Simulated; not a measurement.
The calculation used an electronic-structure code, DFT PBE, scalar-relativistic, plane waves, PAW. Cutoff 420 eV, Γ-centred meshes of about 0.25 Å⁻¹ or finer for metals and 0.3 Å⁻¹ for insulators (2π included), Gaussian smearing. Collinear spin where magnetic atoms keep a moment.

Relaxed structures of Cu4Bi2S, with energies over the first row. Coordination counts Bi or Cu atoms around S (for each partner element, those within 1.25 times its shortest distance or 1.15 times the sum of covalent radii, where it is the nearest in units of that sum or under 1.3; the shortest distance is added where it exceeds 1.18 times the sum of covalent radii).

```
#    form                   sites  V (Å³/atom)    coordination  ΔE (meV/atom)     moments
1   P-3m1  Cu 2d, 2c; Bi 2d; S 1b         19.2  S 6 from 3.1 Å              0  no moments
2  P6/mmm  Cu 2c, 2d; Bi 2e; S 1a         22.6             S 6             21  no moments
3  I4/mmm      Cu 8h; Bi 4d; S 2a         19.3             S 4             88  no moments
4  P4/mmm      Cu 4j; Bi 2e; S 1a         19.5             S 4            127  no moments
```

A further structure, relaxed alike (no moments):

```cif
data_structure
_symmetry_space_group_name_H-M 'F-43m'
_symmetry_Int_Tables_number 216
_cell_length_a 8.3296
_cell_length_b 8.3296
_cell_length_c 8.3296
_cell_angle_alpha 90.000
_cell_angle_beta 90.000
_cell_angle_gamma 90.000
_cell_volume 577.93
loop_
_atom_site_label
_atom_site_type_symbol
_atom_site_symmetry_multiplicity
_atom_site_Wyckoff_symbol
_atom_site_fract_x
_atom_site_fract_y
_atom_site_fract_z
_atom_site_occupancy
Cu1 Cu 16 e 0.39850 0.39850 0.10150 1
Bi1 Bi 4 d 0.25000 0.25000 0.75000 1
Bi2 Bi 4 b 0.50000 0.00000 0.00000 1
S1 S 4 c 0.25000 0.25000 0.25000 1
```

Task: Place it among the others.

Result: It falls between rows 2 and 3, 62 meV/atom above row 1, with space group F-43m (No. 216) and 20.6 Å³/atom. Counting Bi or Cu atoms around S, this cell has S 4 and row 1 has S 6 from 3.1 Å. Around Cu lie 1 S at 2.14 Å, 3 Cu at 2.39 Å, 6 Bi at 3.41–3.53 Å and 3 Cu at 3.50 Å; around Bi on its first site lie 12 Cu at 3.41 Å and 4 Bi at 3.61 Å; around Bi on its second site lie 12 Cu at 3.53 Å, 4 Bi at 3.61 Å and 4 S at 3.61 Å; around S lie 4 Cu at 2.14 Å and 4 Bi at 3.61 Å.

Even the lowest cell shown lies +0.10 eV/atom against the elements' standard structures at this level. The k mesh leaves some 4 meV/atom of noise in the energy of each metallic cell. These runs have no spin–orbit coupling, which can matter for Bi. No Hubbard U is applied to the 3d shell of Cu. Trial moments fell under 0.15 μB along the way in P-3m1, P6/mmm, F-43m and P4/mmm; another start might hold them. Row 1 has imaginary phonons (to 46i cm⁻¹ on its k mesh, which matters in a metal), so it may be a saddle point. A kick in its own cell came back all the same. Other cells relaxed within their symmetry can be saddle points. Some structure types and database cells were kept out of the candidates from the start, so a known form may be missing.

Wall-clock times, where recorded: PBE cell relaxation (9 runs, 7 atoms), 55 s to 4.3 min each on one thread; PBE phonon run, 23 min on 3 threads. They ran on Arm Neoverse V1. Launch command of the longest: `dft run input.yaml --threads 3 --pin off --max-ram 7680MiB --backend cpu --events-out ev --progress --plain --runs-dir out`. Each time covers all that its run computed. The hosts were shared, so the times are rough. The program was a development build.
